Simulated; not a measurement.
Input and output of a band-structure calculation on AlBAs2, ordered on the zincblende lattice (I-42d) with 8 atoms a cell (PBE). Cell and atoms come from a relaxation with r2SCAN.

Input (YAML):
```yaml
crystal:
  lattice:
    - [-2.6539613795, 2.6539613795, 5.0892085865]
    - [2.6539613795, -2.6539613795, 5.0892085865]
    - [2.6539613795, 2.6539613795, -5.0892085865]
  atoms:
    - { symbol: B, position: [0.0, 0.0, 0.0] }
    - { symbol: As, position: [0.375, 0.3224427837, 0.4474427837] }
    - { symbol: B, position: [0.75, 0.25, 0.5] }
    - { symbol: As, position: [0.0724427837, 0.625, -0.0525572163] }
    - { symbol: Al, position: [0.5, 0.5, 0.0] }
    - { symbol: As, position: [0.875, 0.9275572163, 0.5525572163] }
    - { symbol: Al, position: [0.25, 0.75, 0.5] }
    - { symbol: As, position: [0.6775572163, 0.125, 0.0525572163] }
kpoints:
  mp_grid: { grid: [8, 8, 8] }
  band_path:
    path:
      - [[0.0, 0.0, 0.0], [-1.861715897495e-18, 1.861715897495e-18, 0.5], [0.25, 0.25, 0.25], [8.984166492122e-18, 0.5, -8.984166492122e-18], [0.0, 0.0, 0.0], [0.5, 0.5, -0.5], [0.3179874423535, 0.6820125576465, -0.3179874423535]]
      - [[-0.3179874423535, 0.3179874423535, 0.3179874423535], [0.0, 0.0, 0.0]]
      - [[-1.861715897495e-18, 1.861715897495e-18, 0.5], [-0.1359748847071, 0.1359748847071, 0.5]]
      - [[0.5, 0.5, -0.1359748847071], [0.5, 0.5, -0.5]]
    npoints: 10
hamiltonian:
  xc: pbe
scf:
  occupations: { method: fermi_dirac, width: 0.02 }
  n_extra_bands: 6
output:
  forces: true
  stress: true
  eigenvalues: true
  write_density: true
  write_potential: true
  elf: true
  volumetric_format: npy
```

Command: `dft run input.yaml --threads 4 --pin off --max-ram 6451MiB --backend cpu --events-out ev --progress --plain --runs-dir out`. Wall time 25 s on 4 threads of Intel(R) Xeon(R) Processor @ 2.50GHz (Skylake/Cascade Lake), on a shared host, load about 0.9 per core; peak host memory 0.79 GiB.

Main lines of the log:
```
scf.n_extra_bands = 6 over 36 filled bands (N_el = 72.0): the run solves 42 bands
Functional definition: PBE
Crystal: 8 atoms, lattice volume = 143.384 Å³
Basis set: ecut = 420 eV, 2825 PW (Γ)
Symmetry: 8 space group operations
Space group: I-42d (ITA 122)
k-points: 59 of 512 (time reversal used)
Free energy (F): -20812.394476 eV
Fermi energy:    8.913655 eV
--- Forces (eV/Å), atoms counted from 1 ---
  atom   1  B       0.00000      0.00000      0.00000
  atom   2  As    -0.14252      0.00000      0.00000
  atom   3  B       0.00000      0.00000      0.00000
  atom   4  As      0.00000    -0.14252      0.00000
  atom   5  Al      0.00000      0.00000      0.00000
  atom   6  As      0.14252      0.00000      0.00000
  atom   7  Al      0.00000      0.00000      0.00000
  atom   8  As      0.00000      0.14252      0.00000
--- Stress (GPa, compression-positive) ---
        1.902664       0.000000       0.000000
        0.000000       1.902664       0.000000
        0.000000       0.000000       1.645315
  P = ⅓ Tr σ = 1.8169 GPa (18.169 kbar)
--- Band table (eV; the first three rows and the last of 59) ---
  k-point 0: bands = […, 4.3386, 5.7547, 5.7547, 8.4717, 8.4763, 8.4763, 9.3302, 9.9921, 11.1997, 11.7041, …]
  k-point 1: bands = […, 4.6449, 5.6710, 5.9392, 7.4354, 8.0006, 8.3920, 9.6722, 10.8160, 11.6112, 11.7464, …]
  k-point 2: bands = […, 5.2747, 5.7607, 6.2978, 6.6904, 6.9838, 8.1241, 10.1572, 11.6726, 11.8275, 11.9221, …]
  k-point 58: bands = […, 5.7171, 5.7171, 6.2266, 6.2266, 6.9889, 6.9889, 9.9221, 9.9221, 10.1839, 10.1839, …]
```

The rows of the band table are 0: (0, 0, 0) = Γ, 1: (0, 0, 1/8), 2: (0, 0, 1/4), 58: (-1/2, -1/2, -1/2) = M.

Levels along the path, in eV from the valence top (v1 is the last filled band, c1 the first empty one):
```csv
point,distance (1/Å),v3,v2,v1,c1,c2
Γ,0.00,0.00,0.00,0.00,0.85,1.52
·,0.42,-1.79,-1.49,-0.35,1.68,3.20
X,0.84,-1.26,-0.97,-0.97,1.87,1.87
·,0.99,-1.28,-1.16,-1.16,2.13,2.13
P,1.15,-1.32,-1.26,-1.26,2.56,2.56
·,1.44,-1.76,-1.38,-1.12,2.54,2.94
N,1.74,-2.07,-1.41,-1.14,3.02,3.12
·,2.07,-1.95,-0.81,-0.40,1.99,2.61
Γ,2.41,0.00,0.00,0.00,0.85,1.52
·,2.71,-1.51,-0.84,-0.84,1.22,2.12
M,3.02,-2.25,-1.49,-1.49,1.45,1.45
·,3.24,-1.89,-1.76,-1.20,1.27,1.94
S,3.45,-2.29,-1.24,-0.82,1.57,2.77
S₀,3.45,-2.29,-1.24,-0.82,1.57,2.77
·,3.75,-1.64,-1.39,-0.86,2.11,2.77
·,4.13,-0.15,-0.08,-0.04,0.94,1.61
Γ,4.21,0.00,0.00,0.00,0.85,1.52
X,4.21,-1.26,-0.97,-0.97,1.87,1.87
·,4.27,-1.27,-0.99,-0.99,1.91,1.91
·,4.39,-1.35,-1.11,-1.11,2.12,2.12
R,4.43,-1.39,-1.18,-1.18,2.23,2.23
G,4.43,-1.39,-1.18,-1.18,2.23,2.23
·,4.56,-1.57,-1.38,-1.38,2.41,2.41
·,4.86,-2.07,-1.53,-1.53,1.54,1.54
M,5.04,-2.25,-1.49,-1.49,1.45,1.45
```

Planar averages along the third cell vector, from rho_z.tsv and v_z.tsv (valence density with its augmentation; electrostatic potential energy of an electron, of which only differences have a meaning):
```tsv
z (Å)	ρ (e/Å³)	v_es (eV)
0.00	0.819	4.77
0.14	0.806	4.79
0.42	0.706	5.02
0.56	0.624	5.22
0.84	0.442	5.85
0.98	0.365	6.23
1.26	0.268	6.87
1.41	0.245	7.04
1.55	0.236	7.10
1.83	0.255	6.96
1.97	0.285	6.74
2.25	0.401	6.04
2.39	0.486	5.67
2.53	0.578	5.36
2.81	0.740	4.94
2.95	0.790	4.83
3.23	0.816	4.77
3.37	0.790	4.83
3.65	0.667	5.11
3.79	0.578	5.36
3.93	0.486	5.67
4.22	0.333	6.42
4.36	0.285	6.74
4.64	0.239	7.08
4.78	0.236	7.10
4.92	0.245	7.04
5.20	0.307	6.59
5.34	0.365	6.23
5.62	0.532	5.51
5.76	0.624	5.22
6.04	0.768	4.87
6.18	0.806	4.79
```

PBE gives a direct gap of 0.85 eV at Γ. The gap is the least over the mesh and the extra points. With the atoms held, the mean pressure is +1.82 GPa (compression positive). The largest force is 0.14 eV/Å.

The cell comes from a prototype generator: it can be a known phase or a hypothetical one. Spin polarisation is off.

Spin-orbit coupling is left out.
